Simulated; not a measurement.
## Two states of Cs₃Co₂O₆

```xyz
11
Lattice="6.1179 -0.1363 -0.0903 -3.1770 5.5172 -0.1172 -0.1039 -0.2156 7.1540" Properties=species:S:1:pos:R:3 pbc="T T T"
Co    4.4491    2.4617    4.5830
Co    1.5079    2.7677   -0.0640
Cs    3.8244   -0.2387    5.9551
Cs    4.0554    3.3784    0.9939
Cs    0.9222    1.7639    3.4550
O     1.9235    1.0081    1.0292
O     4.2213    0.8589    3.3530
O     2.8077    2.9057    5.6972
O    -0.2836    2.0426    6.0469
O    -1.2827    4.3966    3.5141
O     1.0986    4.1350    1.2383
```

Single point with PBE. Cutoff 420 eV, PAW datasets, 4×4×3 (shifted by 0, 0.5, 0 steps) k mesh, fermi-dirac filling (width 0.1 eV).

State A: Co1 up, Co2 down, O6 down, O7 up, O10 up, O11 down (collinear spin). State B: Co1 down, Co2 down, O6 down, O7 down, O8 down, O9 down, O10 down, O11 down (collinear spin).

Which state is lower, and how do they differ?

State A is lower by 25.6 meV an atom at zero smearing; in free energy at this smearing B lies +24.8 meV an atom from A.

```tsv
state	free energy (meV/atom)	largest moment in a small sphere (μB)	net moment (μB/cell)	gap on mesh (eV)	pressure (GPa)	largest force (eV/Å)
A	0.0	2.55	0.28	metal	-4.7	3.63
B	24.8	2.64	10.68	0.02 (under the smearing)	-4.0	3.43
```

Origin: a cell with a point defect, so it need not be a known compound. Caveats: semilocal functionals often miss the gap of such magnets; the k mesh is coarse if the cell is a metal; atoms or cell far from equilibrium.

Of two timed runs behind this (inputs of 11 atoms), the shorter needed 85 s of wall time and the longer 1.8 min, on 2 threads (processor not recorded). The program was a development build.
